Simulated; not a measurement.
# EuN (rocksalt): how the settings move a single-point run

How sensitive is a single-point run of EuN (rocksalt) to its settings? A reference run comes first, then three runs with altered input.

Program: an electronic-structure code. Level of theory: reference: DFT PBE+U, scalar-relativistic, plane waves, PAW. These are calculated values, not measurements.

2 further runs of the same task are left out: 1 that didn't finish, 1 set aside as unsound or not needed.

## Step 1: The starting structure

Symmetry: Fm-3m, No. 225, cubic system. Conventional cell: a = 5.014 Å, b = 5.014 Å, c = 5.014 Å, α = 90.00°, β = 90.00°, γ = 90.00°. Eu (site symmetry m-3m) has 6 N at 2.51 Å as nearest neighbours. N (site symmetry m-3m) is surrounded by 6 Eu at 2.51 Å.

As a file:

```
Eu N
1.0
     0.00000    2.50700    2.50700
     2.50700    0.00000    2.50700
     2.50700    2.50700    0.00000
Eu N
1 1
Direct
  0.50000 0.50000 0.50000
  0.00000 0.00000 0.00000
```

## Step 2: Reference

The input, input.yaml:

```yaml
crystal:
  lattice:
    - [0.0, 2.5069990537, 2.5069990537]
    - [2.5069990537, 0.0, 2.5069990537]
    - [2.5069990537, 2.5069990537, 0.0]
  atoms:
    - { symbol: Eu, position: [0.5, 0.5, 0.5], spin: 6.0 }
    - { symbol: "N", position: [0.0, 0.0, 0.0] }
basis:
  ecutwfc: 420
  ecutrho_ratio: 4
kpoints:
  mp_grid: { grid: [8, 8, 8] }
hamiltonian:
  xc: pbe
  hubbard: { sites: [{ species: Eu, l: f, u_eff: 6.0 }] }
scf:
  occupations: { method: gaussian, width: 0.05 }
  lower_state_search: "off"
output:
  forces: true
  stress: true
  eigenvalues: true
  populations: true
  hubbard: { sites: [{ species: Eu, l: f }] }
magnetization:
  spin_polarized: true
checkpoint:
  read: start.run
  write: ck
  compress: false
  write_wavefunctions: false
  write_every: 100000
```

The run is started by

```sh
dft run input.yaml --threads 4 --pin off --max-ram 6144MiB --backend cpu --events-out ev --progress --plain --runs-dir out
```

Excerpt of the output:

```text
[...]
Basis set: ecut = 420 eV, 609 PW (Γ), exchange–correlation on 48×48×48 points (8 copies of the dense FFT grid, shifted against one another)
[...]
k-points: 65 of 512
[...]
SCF iter   1: F=—  HF=-9151.315641 eV  |F-HF|=—  |Δ(HF+E_count)|=         —  Δρ=1.63e-3 (↑1.63e-3 ↓4.90e-4)  dr2=5.89e-4  dr2_m=3.02e-4  M=6.000 μB ∫|m|=6.382 μB  β_m=0.30  ethr=3.03e-6  ⟨swp⟩=2.1  Hψ=15470  notcnv=0
preconditioner: auto → none  [insulator: Δε(μ)=0.074 eV  Ē_g=13.843 eV  σ=0.050 eV  W_gap=0.52  n_scr=14 (ndim 8)  ℏωp=29.6 eV  f_vac=0.000  D(μ)=0.15/eV (n_scr^D=0)  ε∞_Penn≈5.6]
SCF iter   2: F=—  HF=-9151.315700 eV  |F-HF|=—  |Δ(HF+E_count)|=   5.91e-5  Δρ=9.56e-4 (↑7.42e-4 ↓9.56e-4)  dr2=1.11e-4  dr2_m=1.72e-4  M=6.000 μB ∫|m|=6.380 μB  β_m=0.32  ethr=2.68e-6  ⟨swp⟩=2.2  Hψ=3323  notcnv=0
[...]
SCF iter   6: F=—  HF=-9151.315983 eV  |F-HF|=—  |Δ(HF+E_count)|=   5.06e-6  Δρ=2.86e-5 (↑2.08e-5 ↓2.86e-5)  dr2=7.61e-8  dr2_m=1.64e-7  M=6.000 μB ∫|m|=6.358 μB  β_m=0.52  ethr=4.55e-10  ⟨swp⟩=8.2  Hψ=12347  notcnv=0
SCF iter   7: F=-9151.315983 eV  HF=-9151.315983 eV  |F-HF|=4.39e-8  |Δ(HF+E_count)|=   1.39e-7  Δρ=1.26e-5 (↑1.21e-5 ↓1.26e-5)  dr2=1.57e-8  dr2_m=3.83e-8  M=6.000 μB ∫|m|=6.358 μB  ethr=3.46e-10  ⟨swp⟩=5.9  Hψ=10056  notcnv=0
[...]
SCF converged after 7 iterations
Magnetization: 6.0000 μB (14.0000 up, 8.0000 down)
[...]
Free energy (F): -9151.315983 eV
[...]
E sigma→0 (E₀):  -9151.315868 eV
[...]
Fermi energy:    14.068914 eV
[...]
  P = ⅓ Tr σ = 1.4852 GPa (14.852 kbar)
[...]
```

Run time: 3.5 s. Hardware: 4 threads of Arm Neoverse N1, shared host; peak memory 0.39 GiB.

## Step 3: Variant: ecutwfc 350 eV, hubbard.sites [{species: Eu, l: f, u_eff: 5.0}], hubbard.double_counting fll, pseudopotentials.kind paw, pseudopotentials.source jth, lower_state_search left out

The input, input.yaml:

```yaml
crystal:
  lattice:
    - [0.0, 2.5069990537, 2.5069990537]
    - [2.5069990537, 0.0, 2.5069990537]
    - [2.5069990537, 2.5069990537, 0.0]
  atoms:
    - { symbol: Eu, position: [0.5, 0.5, 0.5], spin: 6.0 }
    - { symbol: "N", position: [0.0, 0.0, 0.0] }
basis:
  ecutwfc: "350 eV"
  ecutrho_ratio: 4
kpoints:
  mp_grid: { grid: [8, 8, 8] }
hamiltonian:
  xc: pbe
  hubbard: { sites: [{ species: Eu, l: f, u_eff: 5.0 }], double_counting: fll }
  pseudopotentials: { kind: paw, source: jth }
scf:
  occupations: { method: gaussian, width: 0.05 }
output:
  forces: true
  stress: true
magnetization:
  spin_polarized: true
```

The run is started by

```sh
dft run input.yaml --threads 4 --pin off --max-ram 6144MiB --backend cpu --events-out ev --progress --plain --runs-dir out
```

Standard output, cut to the lines that bear on the results:

```text
Warning: basis.ecutwfc = 350 eV is below the records' recommended 1320 eV, and the density's cutoff is lower with it unless basis.ecutrho_ratio is high enough to keep the records' density cutoff: compare with a run at a higher cutoff
Warning: basis.ecutrho_ratio = 4 (ecutrho = 1400 eV) is below the records' recommended 5280 eV
Warning: <dir> the checks of this Eu dataset prove no rule for summing its radial tables, as where they were carried onto another mesh than they were made on, and Gregory's rule is taken, under which a leading mesh point left out moves its sums only by what lay on the interval it spanned. [...]
Warning: <dir> the checks of this N dataset prove no rule for summing its radial tables, as where they were carried onto another mesh than they were made on, and Gregory's rule is taken, under which a leading mesh point left out moves its sums only by what lay on the interval it spanned. [...]
Warning: RAYON_NUM_THREADS=4 ignored (pool sized by the plan → 4); use --threads N
Eu: projections on atomic orbitals take those of the free atom [Kr 4d10] 4f7 5s2 5p6 5d0 6s2, of charge +0.00 (hamiltonian.pseudopotentials.projection_atoms); the dataset's partial waves leave at most 9.4e-4 of an orbital's norm unspanned inside its sphere
N: projections on atomic orbitals take those of the free atom [He] 2s2 2p3, of charge +0.00 (hamiltonian.pseudopotentials.projection_atoms); the dataset's partial waves leave at most 2.7e-11 of an orbital's norm unspanned inside its sphere
[...]
Pseudopotentials: kind: paw
Pseudopotential: Eu, paw, valence charge 17, recommended cutoff 690 eV (normal), Eu.paw
Pseudopotential: N, paw, valence charge 5, recommended cutoff 1320 eV (normal), N.paw
Functional definition: PBE
[...]
Crystal: 2 atoms, lattice volume = 31.513 Å³
[...]
Symmetry: 48 space group operations
Space group: Fm-3m (ITA 225), of the structure as read, at distance tolerance 3.2e-5 Å
Magnetic group: BNS 225.116 (UNI 1618), of the structure as read, at distance tolerance 3.2e-5 Å
k-points: 29 of 512
[...]
SCF iter   1: F=—  HF=-9127.477701 eV  |F-HF|=—  |Δ(HF+E_count)|=         —  Δρ=7.88e-2 (↑6.67e-2 ↓7.88e-2)  dr2=9.11e0  dr2_m=2.25e-2  M=6.000 μB ∫|m|=6.088 μB  β_m=0.30  ethr=3.10e-3  ⟨swp⟩=6.3  Hψ=6323  notcnv=0  defer=2
[...]
iteration 1: the SCF starts in the orbital order of the open f shells that the search before it chose, by its bands or by converging an SCF in each of two, with that order's moments; no other order was found more than 0.2 meV higher (one found slightly lower counts as degenerate)
[...]
spin=Collinear: Kerker preconditioning applied to the charge; magnetization (m = ρ↑ − ρ↓) channel mixes plain (no charge-response kernel on spin).
[...]
SCF iter  12: F=-9125.497965 eV  HF=-9125.497965 eV  |F-HF|=1.68e-9  |Δ(HF+E_count)|=   6.66e-9  Δρ=1.32e-6 (↑1.32e-6 ↓1.27e-6)  dr2=1.92e-9  dr2_m=1.38e-10  M=6.000 μB ∫|m|=6.397 μB  ethr=1.47e-10  ⟨swp⟩=3.9  Hψ=8978  notcnv=0
[...]
SCF converged after 19 iterations (7 of them in the search for the orbital order of the open f shells)
Magnetization: 6.0000 μB (14.0000 up, 8.0000 down)
Absolute magnetization: 6.3974 μB (∫|ρ↑−ρ↓|, with the PAW one-centre terms)
Spin contamination: 0.0734 ħ² per cell (⟨S²⟩ above its minimum at these occupations)
Per-site moments (μB) at R_I (Å): [(5.953407937955785, 1.03413710965125), (-0.19665875987667447, 1.03413710965125)]
Free energy (F): -9125.497965 eV
[...]
E sigma→0 (E₀):  -9125.497609 eV
Entropy (-TS):   -0.000713 eV (-0.356 meV/atom)
Fermi energy:    14.629189 eV
[...]
--- Forces (eV/Å), atoms counted from 1 ---
  atom   1  Eu     0.00000000    -0.00000000     0.00000000
  atom   2  N     -0.00000000     0.00000000    -0.00000000
[...]
--- Stress (GPa, compression-positive) ---
        4.270655      -0.772392      -0.772392
       -0.772392       4.270655      -0.772392
       -0.772392      -0.772392       4.270655
  P = ⅓ Tr σ = 4.2707 GPa (42.707 kbar)
--- Band table (eV; the first three rows and the last of 130) ---
[... band rows left out ...]
[...]
Occupation matrices written to <dir>
```

Wall time 9 s (4 threads of Arm Neoverse N1, shared host); peak memory 0.33 GiB.

Total energies don't compare across a change of potentials; the pressure goes from 1.5 to 4.3 GPa. The cutoff, Hubbard U and search for lower states changed too. The cutoff is under what these potentials recommend, as the log warns, so basis error is mixed in.

## Step 4: Variant: mixing.algorithm msr1, mixing.beta 0.1, lower_state_search left out

Edit input.yaml of step 2 so:

```diff
@@ -18,3 +18,3 @@
   occupations: { method: gaussian, width: 0.05 }
-  lower_state_search: "off"
+  mixing: { algorithm: msr1, beta: 0.1 }
 output:
@@ -22,12 +22,3 @@
   stress: true
-  eigenvalues: true
-  populations: true
-  hubbard: { sites: [{ species: Eu, l: f }] }
 magnetization:
   spin_polarized: true
-checkpoint:
-  read: start.run
-  write: ck
-  compress: false
-  write_wavefunctions: false
-  write_every: 100000
```

The run is started by

```sh
dft run input.yaml --threads 4 --pin off --max-ram 6144MiB --backend cpu --events-out ev --progress --plain --runs-dir out
```

Standard output, cut to the lines that bear on the results:

```text
Warning: RAYON_NUM_THREADS=4 ignored (pool sized by the plan → 4); use --threads N
Eu: projections on atomic orbitals take those of the free atom [Kr 4d10] 4f7 5s2 5p6 5d0 6s2, of charge +0.00 (hamiltonian.pseudopotentials.projection_atoms); the dataset's partial waves leave at most 1.0e-3 of an orbital's norm unspanned inside its sphere
N: projections on atomic orbitals take those of the free atom [He] 2s2 2p3, of charge +0.00 (hamiltonian.pseudopotentials.projection_atoms); the dataset's partial waves leave at most 9.3e-9 of an orbital's norm unspanned inside its sphere
[...]
[... 1 set-up line as earlier in the session ...]
Pseudopotential: Eu, paw, valence charge 17, recommended cutoff 420 eV (normal), Eu.paw
Pseudopotential: N, paw, valence charge 5, recommended cutoff 420 eV (normal), N.paw
[... 1 set-up line as earlier in the session ...]
[...]
Crystal: 2 atoms, lattice volume = 31.513 Å³
[...]
Spin contamination: 0.0532 ħ² per cell (⟨S²⟩ above its minimum at these occupations)
Per-site moments (μB) at R_I (Å): [(5.956243648569019, 1.03413710965125), (-0.17739939580331732, 1.03413710965125)]
Free energy (F): -9151.315983 eV
[...]
E sigma→0 (E₀):  -9151.315868 eV
Entropy (-TS):   -0.000230 eV (-0.115 meV/atom)
Fermi energy:    14.068980 eV
[...]
--- Forces (eV/Å), atoms counted from 1 ---
  atom   1  Eu     0.00000000     0.00000000     0.00000000
  atom   2  N     -0.00000000     0.00000000    -0.00000000
[...]
--- Stress (GPa, compression-positive) ---
        1.485702       0.611562      -0.611562
        0.611562       1.485702       0.611562
       -0.611562       0.611562       1.485702
  P = ⅓ Tr σ = 1.4857 GPa (14.857 kbar)
--- Band table (eV; the first three rows and the last of 130) ---
  k-point 0 ↑: bands = ["-27.8518", "-5.8259", "-5.8259", "-5.7962", "1.3227", "8.2416", "8.2416", "8.4489", "8.5601", "8.7530", "8.7530", "13.2259", "14.4673", "14.4673", "15.4337", "16.6155", "16.6155", "16.6451", "17.5158", "18.7551", "18.7551"]
[...]
Occupation matrices written to <dir>
```

Wall time 20 s (4 threads of Arm Neoverse N1, shared host); peak memory 0.63 GiB.

Changing the mixing and search for lower states leaves the energy as it was (0.0 meV/atom).

## Step 5: Changing settings: mp_grid.grid [6, 6, 6], occupations.method tetrahedron, width left out, lower_state_search left out

The input, input.yaml:

```yaml
crystal:
  lattice:
    - [0.0, 2.5069990537, 2.5069990537]
    - [2.5069990537, 0.0, 2.5069990537]
    - [2.5069990537, 2.5069990537, 0.0]
  atoms:
    - { symbol: Eu, position: [0.5, 0.5, 0.5], spin: 6.0 }
    - { symbol: "N", position: [0.0, 0.0, 0.0] }
basis:
  ecutwfc: 420
  ecutrho_ratio: 4
kpoints:
  mp_grid: { grid: [6, 6, 6] }
hamiltonian:
  xc: pbe
  hubbard: { sites: [{ species: Eu, l: f, u_eff: 6.0 }] }
scf:
  occupations: { method: tetrahedron }
output:
  forces: true
  stress: true
magnetization:
  spin_polarized: true
```

The run is started by

```sh
dft run input.yaml --threads 4 --pin off --max-ram 6144MiB --backend cpu --events-out ev --progress --plain --runs-dir out
```

Standard output, cut to the lines that bear on the results:

```text
Warning: output.forces, output.stress, relax.cell or npt_langevin: where a Kohn–Sham band that disperses or a degenerate level is filled in part under the method tetrahedron, the forces or the stress that this run publishes need not agree with its energy (scf.occupations.method in the [...]
Warning: RAYON_NUM_THREADS=4 ignored (pool sized by the plan → 4); use --threads N
Eu: projections on atomic orbitals take those of the free atom [Kr 4d10] 4f7 5s2 5p6 5d0 6s2, of charge +0.00 (hamiltonian.pseudopotentials.projection_atoms); the dataset's partial waves leave at most 1.0e-3 of an orbital's norm unspanned inside its sphere
N: projections on atomic orbitals take those of the free atom [He] 2s2 2p3, of charge +0.00 (hamiltonian.pseudopotentials.projection_atoms); the dataset's partial waves leave at most 9.3e-9 of an orbital's norm unspanned inside its sphere
[...]
[... 2 set-up lines as earlier in the session ...]
[...]
SCF converged after 2 iterations
Magnetization: 6.0000 μB (14.0000 up, 8.0000 down)
Absolute magnetization: 6.3438 μB (∫|ρ↑−ρ↓|, with the PAW one-centre terms)
Spin contamination: 0.0508 ħ² per cell (⟨S²⟩ above its minimum at these occupations)
Per-site moments (μB) at R_I (Å): [(5.955338758868526, 1.03413710965125), (-0.17024263266217018, 1.03413710965125)]
Free energy (F): -9151.309906 eV
[...]
E sigma→0 (E₀):  -9151.309906 eV
Entropy (-TS):   -0.000045 eV (-0.022 meV/atom)
Fermi energy:    14.182383 eV
[...]
--- Forces (eV/Å), atoms counted from 1 ---
  atom   1  Eu     0.00000000    -0.00000000     0.00000000
  atom   2  N     -0.00000000     0.00000000     0.00000000
[...]
--- Stress (GPa, compression-positive) ---
        1.648162      -0.650684      -0.650684
       -0.650684       1.648162      -0.650684
       -0.650684      -0.650684       1.648162
  P = ⅓ Tr σ = 1.6482 GPa (16.482 kbar)
--- Band table (eV; the first three rows and the last of 64) ---
  k-point 0 ↑: bands = ["-27.8489", "-5.8236", "-5.8236", "-5.7932", "1.3329", "8.2501", "8.2501", "8.4580", "8.5689", "8.7621", "8.7621", "13.2311", "14.4774", "14.4774", "15.4396", "16.6189", "16.6189", "16.6491"]
[...]
Occupation matrices written to <dir>
```

Run time: 24 s. Hardware: 4 threads of Arm Neoverse N1, shared host; peak memory 0.52 GiB.

Changing the k-point mesh, smearing and search for lower states moves the energy by +3.0 meV/atom (σ→0 values). Its first SCF ended 0.382 eV higher; the search for a lower state found the one reported.

## Step 6: All runs together

```tsv
run	ending	energy change	pressure (GPa)	gap (eV)	abs. moment (μB)	force (eV/Å)	cycles	time
reference	converged	0	1.5	0.00	6.36	0.00	-	3.5 s
1: ecutwfc 350 eV, hubbard.sites [{species: Eu, l: f, u_eff: 5.0}], hubbard.double_counting fll, pseudopotentials.kind paw, pseudopotentials.source jth, lower_state_search left out	converged	not comparable	4.3	0.00	6.40	0.00	19	9 s
2: mixing.algorithm msr1, mixing.beta 0.1, lower_state_search left out	converged	0.0 meV/atom	1.5	0.00	6.36	0.00	17	20 s
3: mp_grid.grid [6, 6, 6], occupations.method tetrahedron, width left out, lower_state_search left out	converged	+3.0 meV/atom (σ→0)	1.6	0.00	6.34	0.00	81	24 s
```

Times don't compare one to one where runs were asked for different outputs or read a saved state (see the inputs); cycles may leave out searches for a lower state.

Residual by cycle in the longest SCF loop of each run; runs are numbered as in the table. The quantity is the density residual dr2, in eV.

```tsv
cycle	reference	run 1	run 2	run 3
1	5.9e-4	0.0186	0.0293	3.65
3	4.5e-5	0.0141	0.00306	0.115
4	4.1e-6	4.3e-4	6.1e-5	0.00742
6	7.6e-8	1.9e-5	4.1e-7	7.0e-5
8	-	1.1e-6	5.8e-8	1.8e-6
9	-	2.8e-7	6.9e-8	3.4e-8
11	-	7.1e-8	-	0.00169
12	-	1.9e-9	-	5.2e-4
14	-	-	-	1.3e-4
16	-	-	-	1.0e-5
17	-	-	-	1.2e-6
19	-	-	-	6.8e-9
```

What this shows: Run 1 ran under the cutoff that the potentials recommend, as the log warns, so basis error is mixed into its values. A changed U is a change of model: its shifts are not errors of convergence. Of the variants the dearest is «mp_grid.grid [6, 6, 6], occupations.method tetrahedron, width left out, lower_state_search left out» (24 s), the cheapest «ecutwfc 350 eV, hubbard.sites [{species: Eu, l: f, u_eff: 5.0}], hubbard.double_counting fll, pseudopotentials.kind paw, pseudopotentials.source jth, lower_state_search left out» (9 s), on a shared host.
